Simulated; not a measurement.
# ZrO₂ under strain — 91Zr nuclear quadrupole resonance

Cell: a COD entry, relaxed with PBE at fixed cell and then changed (z compressed by 3 %, ions relaxed).

```
Zr O
1.0
     5.26000    0.00000    0.00000
     0.00000    5.06800    0.00000
     0.00000    0.00000    4.92469
Zr O
4 8
Direct
  0.96881 0.73222 0.75991
  0.03119 0.26778 0.25991
  0.46881 0.26778 0.75991
  0.53119 0.73222 0.25991
  0.62284 0.91858 0.87625
  0.37716 0.08142 0.37625
  0.12284 0.08142 0.87625
  0.87716 0.91858 0.37625
  0.76191 0.45745 0.00784
  0.23809 0.54255 0.50784
  0.26191 0.54255 0.00784
  0.73809 0.45745 0.50784
```

Atom numbers follow the list; atoms alike are taken as one site, whose name carries the number of the first.

Computed with an electronic-structure code: DFT, PBE, plane waves and PAW, scalar-relativistic, 420 eV cutoff, Γ-centred 6×6×6 k-points, Fermi–Dirac smearing 0.02 eV.

91Zr: I = 5/2, Q = -176.0 mb (year-2017 value). Static lattice, zero field.

**Question.** The simulated lines lie at 4.55, 8.12 MHz. What are |C_Q|, η and |V_zz| at Zr?

**Answer.** For I = 5/2 and η = 0 the lines are 3|C_Q|/20 and twice that; η pulls their ratio below 2. Here |C_Q| = 27.6 MHz, η = 0.31 and |V_zz| = 6.48 × 10²¹ V/m². The calculation gives V_zz positive; the lines don't show the sign. The site has 7 O at 2.03–2.23 Å.

Without spin–orbit coupling (the program notes it for Zr) the gradients can shift by some per cent, and by up to a factor of two, as the program warns. At this changed cell the PBE pressure is 11 GPa.

The run behind this (12 atoms in its input) needed 15 s of wall time on 4 threads of AMD EPYC 9R45 (Zen 5), with a peak memory of 0.87 GiB. Command: `dft run input.yaml --threads 4 --pin off --max-ram 8192MiB --backend cpu --events-out ev --progress --plain --runs-dir out`. The host was shared with other jobs. The program was a development build.
